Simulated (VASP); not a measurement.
# Results of a VASP single-point calculation on YN (strained rocksalt)

POSCAR

```
Y  N
 1.0000000000000000
     0.0482133326000000    2.4473005124000000    2.4473005124000000
     2.4473005124000000    0.0482133326000000    2.4473005124000000
     2.4473005124000000    2.4473005124000000    0.0482133326000000
 Y   N
   1   1
Cartesian
  0.0000000000000000  0.0000000000000000  0.0000000000000000
  2.4714071786999994  2.4714071786999994  2.4714071786999994
```

```yaml
gap_between_bands_v_and_c: 0.49 eV
least_direct_gap: 0.86 eV
```

Band v is the last that the valence electrons fill when counted band by band, and c is the next. Levels in eV from the top of v:

| point | v−1 | v | c | c+1 |
| --- | --- | --- | --- | --- |
| Γ | 0.00 | 0.00 | 3.29 | 3.69 |
| X | -0.48 | -0.37 | 0.49 | 7.45 |
| K | -1.62 | -1.33 | 2.77 | 6.99 |
| L | -2.27 | -2.27 | 6.25 | 6.85 |
| W | -1.61 | -1.52 | 4.44 | 4.53 |

**Question.** Which of these levels of theory gave these results?
A. PBE0
B. HSE06
C. PBE with spin–orbit coupling
D. r²SCAN
E. PBE
F. PBEsol
G. LDA

**Answer.** D.

The INCAR was:

```
ALGO = Normal
SIGMA = 0.02
NSW = 0
ENCUT = 520
PREC = Accurate
NELM = 120
LASPH = .TRUE.
LCHARG = .FALSE.
ISIF = 2
LWAVE = .FALSE.
IBRION = -1
NBANDS = 15
ISMEAR = -1
EDIFF = 1E-7
METAGGA = R2SCAN
LREAL = .FALSE.
```

The r2SCAN single point behind this (2 atoms in its input) took 3.1 min on one MPI rank of Intel Xeon Platinum 8488C. Launch command: `mpirun -np 1 vasp_std`. The host was shared, so the time is rough.
